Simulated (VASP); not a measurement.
# BaZrO3 (Pm-3m) in VASP: band structure with PBE

Aim: the band structure of BaZrO3 with PBE.

All numbers are computed with VASP 6.6.1; they aren't measurements. Logs are shortened: lines on timing, memory, paths and dates and some standing lists are left out, and cuts for length are marked.

## 1. Starting point

It takes space group Pm-3m (No. 221, cubic). Conventional cell: a = 4.200 Å, b = 4.200 Å, c = 4.200 Å, α = 90.00°, β = 90.00°, γ = 90.00°. Ba (site symmetry m-3m) has 12 O at 2.97 Å as nearest neighbours. Around Zr (site symmetry m-3m) lie 6 O at 2.10 Å. O (site symmetry 4/mmm) is surrounded by 2 Zr at 2.10 Å.

The cell was built by a generator and needn't be a form met in nature.

## 2. Band structure, PBE

Input file INCAR:

```
PREC = Accurate
ENCUT = 520
EDIFF = 1E-6
ISMEAR = 0
SIGMA = 0.02
LREAL = F
LASPH = T
NELM = 80
ALGO = Normal
ISIF = 2
LWAVE = F
LCHARG = F
LMAXMIX = 4
GGA = PE
KPAR = 2
```

Input file KPOINTS:

```
regular mesh
0
Gamma
  6 6 6
```

Input file POSCAR:

```
BaZrO3
1.0
    4.2000000000      0.0000000000      0.0000000000
    0.0000000000      4.2000000000      0.0000000000
    0.0000000000      0.0000000000      4.2000000000
Ba Zr O
1 1 3
Direct
    0.0000000000      0.0000000000      0.0000000000
    0.5000000000      0.5000000000      0.5000000000
    0.5000000000      0.5000000000      0.0000000000
    0.0000000000      0.5000000000      0.5000000000
    0.5000000000      0.0000000000      0.5000000000
```

Input file KPOINTS_OPT:

```
path GXMGRX,MR
15
line-mode
reciprocal
 0.0000000000  0.0000000000  0.0000000000  G
 0.0000000000  0.5000000000  0.0000000000  X

 0.0000000000  0.5000000000  0.0000000000  X
 0.5000000000  0.5000000000  0.0000000000  M

 0.5000000000  0.5000000000  0.0000000000  M
 0.0000000000  0.0000000000  0.0000000000  G

 0.0000000000  0.0000000000  0.0000000000  G
 0.5000000000  0.5000000000  0.5000000000  R

 0.5000000000  0.5000000000  0.5000000000  R
 0.0000000000  0.5000000000  0.0000000000  X

 0.5000000000  0.5000000000  0.0000000000  M
 0.5000000000  0.5000000000  0.5000000000  R
```

Potentials or basis: VASP PAW PBE potentials, release 64 (Ba_sv, Zr_sv, O).

Run with:

```
$ cat potpaw_PBE.64/Ba_sv/POTCAR potpaw_PBE.64/Zr_sv/POTCAR potpaw_PBE.64/O/POTCAR > POTCAR
$ mpirun -np 2 vasp_std > vasp.out
```

OUTCAR:

```text
PREC = Accurate
   ENCUT = 520
   EDIFF = 1E-6
   ISMEAR = 0
   LREAL = F
   LASPH = T
   NELM = 80
   ISIF = 2
   GGA = PE

 ion  position               nearest neighbor table
   1  0.000  0.000  0.000-   3 2.97   4 2.97   5 2.97   4 2.97   5 2.97   3 2.97   4 2.97   4 2.97
                             3 2.97   5 2.97   5 2.97   3 2.97   2 3.64   2 3.64   2 3.64   2 3.64
   2  0.500  0.500  0.500-   3 2.10   4 2.10   5 2.10   3 2.10   5 2.10   4 2.10   1 3.64   1 3.64
                             1 3.64   1 3.64   1 3.64   1 3.64   1 3.64   1 3.64
   3  0.500  0.500  0.000-   2 2.10   2 2.10   1 2.97   1 2.97   1 2.97   1 2.97
   4  0.000  0.500  0.500-   2 2.10   2 2.10   1 2.97   1 2.97   1 2.97   1 2.97
   5  0.500  0.000  0.500-   2 2.10   2 2.10   1 2.97   1 2.97   1 2.97   1 2.97

  LATTYP: Found a simple cubic cell.
 ALAT       =     4.2000000000

  Lattice vectors:

 A1 = (   4.2000000000,   0.0000000000,   0.0000000000)
 A2 = (   0.0000000000,   4.2000000000,   0.0000000000)
 A3 = (   0.0000000000,   0.0000000000,   4.2000000000)

Analysis of symmetry for initial positions (statically):
=====================================================================
 Subroutine PRICEL returns:
 Original cell was already a primitive cell.

 Routine SETGRP: Setting up the symmetry group for a
 simple cubic supercell.

 Subroutine GETGRP returns: Found 48 space group operations
 (whereof 48 operations were pure point group operations)
 out of a pool of 48 trial point group operations.

The static configuration has the point symmetry O_h .

Analysis of symmetry for dynamics (positions and initial velocities):
=====================================================================
 Subroutine PRICEL returns:
 Original cell was already a primitive cell.

 Routine SETGRP: Setting up the symmetry group for a
 simple cubic supercell.

 Subroutine GETGRP returns: Found 48 space group operations
 (whereof 48 operations were pure point group operations)
 out of a pool of 48 trial point group operations.

The dynamic configuration has the point symmetry O_h .

 Subroutine INISYM returns: Found 48 space group operations
 (whereof 48 operations are pure point group operations),
 and found     1 'primitive' translations

----------------------------------------------------------------------------------------

                                     Primitive cell

  volume of cell :      74.0880

  direct lattice vectors                    reciprocal lattice vectors
     4.200000000  0.000000000  0.000000000     0.238095238  0.000000000  0.000000000
     0.000000000  4.200000000  0.000000000     0.000000000  0.238095238  0.000000000
     0.000000000  0.000000000  4.200000000     0.000000000  0.000000000  0.238095238

  length of vectors
     4.200000000  4.200000000  4.200000000     0.238095238  0.238095238  0.238095238

  position of ions in fractional coordinates (direct lattice)
     0.000000000  0.000000000  0.000000000
     0.500000000  0.500000000  0.500000000
     0.500000000  0.500000000  0.000000000
     0.000000000  0.500000000  0.500000000
     0.500000000  0.000000000  0.500000000

  ion indices of the primitive-cell ions
   primitive index   ion index
                 1           1
                 2           2
                 3           3
                 4           4
                 5           5

----------------------------------------------------------------------------------------

 KPOINTS: regular mesh

Automatic generation of k-mesh.
 Grid dimensions read from file:
 generate k-points for:    6    6    6

 Generating k-lattice:

  Cartesian coordinates                     Fractional coordinates (reciprocal lattice)
     0.039682540  0.000000000  0.000000000     0.166666667  0.000000000  0.000000000
     0.000000000  0.039682540  0.000000000     0.000000000  0.166666667  0.000000000
     0.000000000  0.000000000  0.039682540     0.000000000  0.000000000  0.166666667

  Length of vectors
     0.039682540  0.039682540  0.039682540

  Shift w.r.t. Gamma in fractional coordinates (k-lattice)
     0.000000000  0.000000000  0.000000000

 Subroutine IBZKPT returns following result:
 ===========================================

 Found     20 irreducible k-points:

 Following reciprocal coordinates:
            Coordinates               Weight
  0.000000  0.000000  0.000000      1.000000
  0.166667  0.000000  0.000000      6.000000
  0.333333  0.000000  0.000000      6.000000
  0.500000  0.000000  0.000000      3.000000
  0.166667  0.166667  0.000000     12.000000
  0.333333  0.166667  0.000000     24.000000
[... 12 lines left out ...]
  0.500000  0.500000  0.333333      6.000000
  0.500000  0.500000  0.500000      1.000000
   k-points           NKPTS =     20   k-points in BZ     NKDIM =     20   number of bands    NBANDS=     24
   number of dos      NEDOS =    301   number of ions     NIONS =      5
   total plane-waves  NPLWV =  32768
   dimension x,y,z NGX =    32 NGY =   32 NGZ =   32
   dimension x,y,z NGXF=    64 NGYF=   64 NGZF=   64
   ions per type =               1   1   3
   NGX,Y,Z   is equivalent  to a cutoff of  12.67, 12.67, 12.67 a.u.
   NGXF,Y,Z  is equivalent  to a cutoff of  25.33, 25.33, 25.33 a.u.
 SYSTEM =  unknown system
   PREC   = accura    normal or accurate (medium, high low for compatibility)
   ISTART =      0    job   : 0-new  1-cont  2-samecut
   ICHARG =      2    charge: 1-file 2-atom 10-const
   ISPIN  =      1    spin polarized calculation?
   LNONCOLLINEAR =      F non collinear calculations
   LSORBIT =      F    spin-orbit coupling
   LASPH  =      T    aspherical Exc in radial PAW
   ENCUT  =  520.0 eV  38.22 Ry    6.18 a.u.   7.81  7.81  7.81*2*pi/ulx,y,z
   NELM   =     80;   NELMIN=  2; NELMDL= -5     # of ELM steps
   EDIFF  = 0.1E-05   stopping-criterion for ELM
   LREAL  =      F    real-space projection
   EDIFFG = 0.1E-04   stopping-criterion for IOM
   NSW    =      0    number of steps for IOM
   IBRION =     -1    ionic relax: 0-MD 1-quasi-New 2-CG
   NFREE  =      0    steps in history (QN), initial steepest desc. (CG)
   ISIF   =      2    stress and relaxation
   ISYM   =      2    0-nonsym 1-usesym 2-fastsym
   POTIM  = 0.5000    time-step for ionic-motion
   TEBEG  =    0.0;   TEEND  =   0.0 temperature during run
   PSTRESS=    0.0 pullay stress
   NELECT =      40.0000    total number of electrons
   NUPDOWN=      -1.0000    fix difference up-down
   EMIN   =  10.00;   EMAX   =-10.00  energy-range for DOS
   EFERMI =   0.00;   METHOD = LEGACY
   ISMEAR =     0;   SIGMA  =   0.02  broadening in eV -4-tet -1-fermi 0-gaus
   EFERMI_NEDOS =   21; number of points for ismear=-14 and -15
   IALGO  =     38    algorithm
   IMIX   =      4    mixing-type and parameters
     AMIX     =   0.40;   BMIX     =  1.00
     AMIX_MAG =   1.60;   BMIX_MAG =  1.00
  volume/ion in A,a.u.               =      14.82        99.99
  Fermi-wavevector in a.u.,A,eV,Ry     =   1.333047  2.519094 24.177756  1.777015
  Thomas-Fermi vector in A             =   2.461935
   LORBIT       =      0    0 simple, 1 ext, 2 COOP (PROOUT), +10 PAW based schemes
   GGA     = PE    functional components
   LHFCALC =     F    Hartree Fock is set to
   AEXX    =    0.0000 exact exchange contribution
   IVDW    =     0    specifies the selected vdW correction
   LEPSILON=     F    determine dielectric tensor
   LRPA    =     F    only Hartree local field effects (RPA)
 non-spin polarized calculation
 Gauss-broadening in eV      SIGMA  =   0.02
  energy-cutoff  :      520.00
  volume of cell :       74.09
 maximum number of plane-waves:      2011
 NGX is ok and might be reduce to    32
   NGX = 15   NGY = 15   NGZ = 15

 number of electron      39.9999996 magnetization

 Free energy of the ion-electron system (eV)
  ---------------------------------------------------
  ext. energy  EPLUGINS =         0.00000000
  ---------------------------------------------------
  free energy    TOTEN  =       -41.69965175 eV

  energy without entropy =      -41.69965175  energy(sigma->0) =      -41.69965175

 E-fermi :   3.9652     XC(G=0): -10.7400

 val. band max:        3.7451683281   @ k =   0.5000   0.5000   0.5000
 cond. band min:       6.9207862737   @ k =   0.0000   0.0000   0.0000
 fundamental gap:      3.1756179456
 Fermi energy:         3.9652186019

 k-point     1 :       0.0000    0.0000    0.0000
  band No.  band energies     occupation
      1     -43.3128      2.00000
      2     -21.5896      2.00000
      3     -21.4655      2.00000
      4     -21.4655      2.00000
      5     -21.4655      2.00000
      6     -12.6160      2.00000
[... 16 lines left out ...]
     23       6.9208      0.00000
     24       8.3914      0.00000

 k-point     2 :       0.1667    0.0000    0.0000
  band No.  band energies     occupation
      1     -43.3120      2.00000
      2     -21.6685      2.00000
      3     -21.4638      2.00000
      4     -21.4638      2.00000
      5     -21.4339      2.00000
      6     -12.6208      2.00000
[... 16 lines left out ...]
     23       7.5222      0.00000
     24       8.8188      0.00000

 k-point     3 :       0.3333    0.0000    0.0000
  band No.  band energies     occupation
      1     -43.3104      2.00000
      2     -21.7973      2.00000
      3     -21.4605      2.00000
      4     -21.4605      2.00000
      5     -21.3947      2.00000
      6     -12.7216      2.00000
[... 16 lines left out ...]
     23       8.7267      0.00000
     24       9.6879      0.00000

 k-point     4 :       0.5000    0.0000    0.0000
  band No.  band energies     occupation
      1     -43.3096      2.00000
      2     -21.8562      2.00000
      3     -21.4588      2.00000
      4     -21.4588      2.00000
      5     -21.3783      2.00000
      6     -12.7795      2.00000
[... 16 lines left out ...]
     23       9.4149      0.00000
     24      10.1540      0.00000

 k-point     5 :       0.1667    0.1667    0.0000
  band No.  band energies     occupation
      1     -43.3112      2.00000
      2     -21.6860      2.00000
      3     -21.5267      2.00000
      4     -21.4622      2.00000
      5     -21.4015      2.00000
      6     -12.5707      2.00000
[... 16 lines left out ...]
     23       7.8449      0.00000
     24       9.2806      0.00000

 k-point     6 :       0.3333    0.1667    0.0000
  band No.  band energies     occupation
      1     -43.3096      2.00000
      2     -21.7732      2.00000
      3     -21.5366      2.00000
      4     -21.4589      2.00000
      5     -21.3953      2.00000
      6     -12.6104      2.00000
[... 16 lines left out ...]
     23       8.7752      0.00000
     24      10.1066      0.00000
[... 271 lines left out ...]
 k-point    17 :       0.3333    0.3333    0.3333
  band No.  band energies     occupation
      1     -43.3056      2.00000
      2     -21.6786      2.00000
      3     -21.6382      2.00000
      4     -21.6382      2.00000
      5     -21.4516      2.00000
      6     -11.8479      2.00000
[... 16 lines left out ...]
     23       9.5467      0.00000
     24      10.9518      0.00000

 k-point    18 :       0.5000    0.3333    0.3333
  band No.  band energies     occupation
      1     -43.3048      2.00000
      2     -21.7104      2.00000
      3     -21.6380      2.00000
      4     -21.6361      2.00000
      5     -21.4676      2.00000
      6     -11.7897      2.00000
[... 16 lines left out ...]
     23      10.2100      0.00000
     24      10.3366      0.00000

 k-point    19 :       0.5000    0.5000    0.3333
  band No.  band energies     occupation
      1     -43.3040      2.00000
      2     -21.6947      2.00000
      3     -21.6947      2.00000
      4     -21.6349      2.00000
      5     -21.4728      2.00000
      6     -11.6953      2.00000
[... 16 lines left out ...]
     23       9.8501      0.00000
     24      10.6019      0.00000

 k-point    20 :       0.5000    0.5000    0.5000
  band No.  band energies     occupation
      1     -43.3032      2.00000
      2     -21.6924      2.00000
      3     -21.6924      2.00000
      4     -21.6924      2.00000
      5     -21.4640      2.00000
      6     -11.4181      2.00000
[... 16 lines left out ...]
     23       9.7011      0.00000
     24      10.6918      0.00000

------------------------ aborting loop because EDIFF is reached ----------------------------------------

  FORCE on cell =-STRESS in cart. coord.  units (eV):
  Direction    XX          YY          ZZ          XY          YZ          ZX
  --------------------------------------------------------------------------------------
  -------------------------------------------------------------------------------------
  Total        1.8701634      1.8701634      1.8701634     -0.0000000     -0.0000000      0.0000000
  in kB       40.4428976     40.4428976     40.4428976     -0.0000000     -0.0000000      0.0000000
  external PRESSURE =      40.4428976 kB  Pullay stress =       0.0000000 kB

 VOLUME and BASIS-vectors are now :
 -----------------------------------------------------------------------------
  energy-cutoff  :      520.00
  volume of cell :       74.09
      direct lattice vectors                 reciprocal lattice vectors
     4.200000000  0.000000000  0.000000000     0.238095238  0.000000000  0.000000000
     0.000000000  4.200000000  0.000000000     0.000000000  0.238095238  0.000000000
     0.000000000  0.000000000  4.200000000     0.000000000  0.000000000  0.238095238

 POSITION                                       TOTAL-FORCE (eV/Angst)
 -----------------------------------------------------------------------------------
      0.00000      0.00000      0.00000         0.000000      0.000000      0.000000
      2.10000      2.10000      2.10000         0.000000      0.000000      0.000000
      2.10000      2.10000      0.00000         0.000000      0.000000      0.000000
      0.00000      2.10000      2.10000         0.000000      0.000000      0.000000
      2.10000      0.00000      2.10000         0.000000      0.000000      0.000000
 -----------------------------------------------------------------------------------
    total drift:                                0.000000     -0.000000     -0.000000

  FREE ENERGIE OF THE ION-ELECTRON SYSTEM (eV)
  ---------------------------------------------------
  free  energy   TOTEN  =       -41.6996517526 eV

  energy  without entropy=      -41.6996517526  energy(sigma->0) =      -41.69965175
```

It took 43 s on 2 MPI ranks of Intel Xeon Platinum 8375C at 2.90GHz (Ice Lake), shared host; peak memory 0.21 GiB.

Results:

```yaml
Free_energy: -41.6997 eV
Pressure: 4.0 GPa
Band_gap_on_the_k_mesh: 3.18 eV, indirect (least direct gap 3.41 eV)
Band_gap_along_the_path: 3.18 eV, indirect (least direct gap 3.41 eV)
```

Levels at the corners of the path, in eV from the valence-band top:
```
point  band 17  band 18  band 19  band 20  band 21  band 22  band 23  band 24
    Γ    -0.98    -0.23    -0.23    -0.23     3.18     3.18     3.18     4.65
    X    -1.72    -1.66    -0.46    -0.46     3.62     5.67     5.67     6.41
    X    -1.72    -1.66    -0.46    -0.46     3.62     5.67     5.67     6.41
    M    -0.93    -0.93    -0.80    -0.08     5.64     5.64     6.42     6.46
    M    -0.93    -0.93    -0.80    -0.08     5.64     5.64     6.42     6.46
    Γ    -0.98    -0.23    -0.23    -0.23     3.18     3.18     3.18     4.65
    Γ    -0.98    -0.23    -0.23    -0.23     3.18     3.18     3.18     4.65
    R    -2.54     0.00     0.00     0.00     5.96     5.96     5.96     6.95
    R    -2.54     0.00     0.00     0.00     5.96     5.96     5.96     6.95
    X    -1.72    -1.66    -0.46    -0.46     3.62     5.67     5.67     6.41
    M    -0.93    -0.93    -0.80    -0.08     5.64     5.64     6.42     6.46
    R    -2.54     0.00     0.00     0.00     5.96     5.96     5.96     6.95
```

Caveat: spin-orbit coupling is left out, which moves the levels of the heavy elements.
